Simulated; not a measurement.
## Structure search for Mo₄W

Level of theory: DFT PBE, scalar-relativistic, plane waves, PAW. Settings: cutoff 420 eV, Γ-centred meshes spaced at most about 0.3 Å⁻¹, and about 0.25 Å⁻¹ or finer for metals (2π included), Gaussian smearing. Spin is collinear in cells that carry moments; the others ran without spin or lost their moments.

The zero of energy is the elements' standard structures at the same level; no fitted shifts are applied.

Temperature and zero-point effects are left out. The comparison covers the computed candidates alone. These runs have no spin–orbit coupling, which can matter for W. Another magnetic order may lie lower.

Invented guesses were relaxed alike, and ends that match in structure, energy and magnetic state were merged. ΔE counts from the first row. Coordination counts all near atoms (those within 1.25 times the shortest distance at each site; a plus sign parts nearer from farther groups; a slash parts the counts of unlike sites). The ends were matched against large subsets of the Crystallography Open Database and the Materials Project, so a missing match doesn't prove that a structure is unreported.

| # | reached from | type and space group | atoms | Å³/atom | coordination | ΔE (meV/atom) | gap on mesh (eV) | moments | in databases |
| --- | --- | --- | --- | --- | --- | --- | --- | --- | --- |
| 1 | Mo and W ordered on bcc sites | I4/m (No. 87) | 5 | 15.9 | Mo 8+6, W 8+6 | 0 | 0.00 | none | no match |
| 2 | Mo and W ordered on fcc sites | R-3m (No. 166) | 5 | 16.3 | Mo 6+6, W 6+6 | 381 | 0.00 | none | no match |
| 3 | Ni4N type (Pm-3m) | Pm-3m (No. 221) | 5 | 20.2 | Mo 2/12+8, W 6 | 2003 | 0.00 | parallel, 0.8 μB, with smaller opposite ones on Mo | no match |

The lowest: Space group I4/m (No. 87), tetragonal, a = 7.079 Å, c = 3.165 Å. Around Mo lie 6 Mo at 2.74 Å, 2 W at 2.74 Å, 1 W at 3.16 Å and 5 Mo at 3.16–3.17 Å; around W lie 8 Mo at 2.74 Å, 4 Mo at 3.16 Å and 2 W at 3.16 Å. Its energy over the elements is 0.00 eV/atom. The formation energy is too near zero to say whether this cell lies below the elements. An observed structure of this formula, if there is one, may be missing.

```
Mo W
1.0
    -3.53970    3.53970    1.58237
     3.53970   -3.53970    1.58237
     3.53970    3.53970   -1.58237
Mo W
4 1
Direct
  0.39980 0.19993 0.59974
  0.80007 0.39980 0.19987
  0.19993 0.60020 0.80013
  0.60020 0.80007 0.40026
  0.00000 0.00000 0.00000
```

The second: Space group R-3m (No. 166), trigonal, a = 3.004 Å, c = 31.263 Å. Mo on its first site is surrounded by 3 Mo at 2.71 Å, 3 W at 2.72 Å and 6 Mo at 3.00 Å; Mo on its second site has 6 Mo at 2.70–2.71 Å and 6 Mo at 3.00 Å; around W lie 6 Mo at 2.72 Å and 6 W at 3.00 Å. Counting all near atoms, the first has Mo 8+6, W 8+6 and the second has Mo 6+6, W 6+6. Shaken at random and relaxed again, row 1 came back. Cells without such a test can be saddle points. Some candidate types were left out of the draw beforehand, so a known form may be missing.
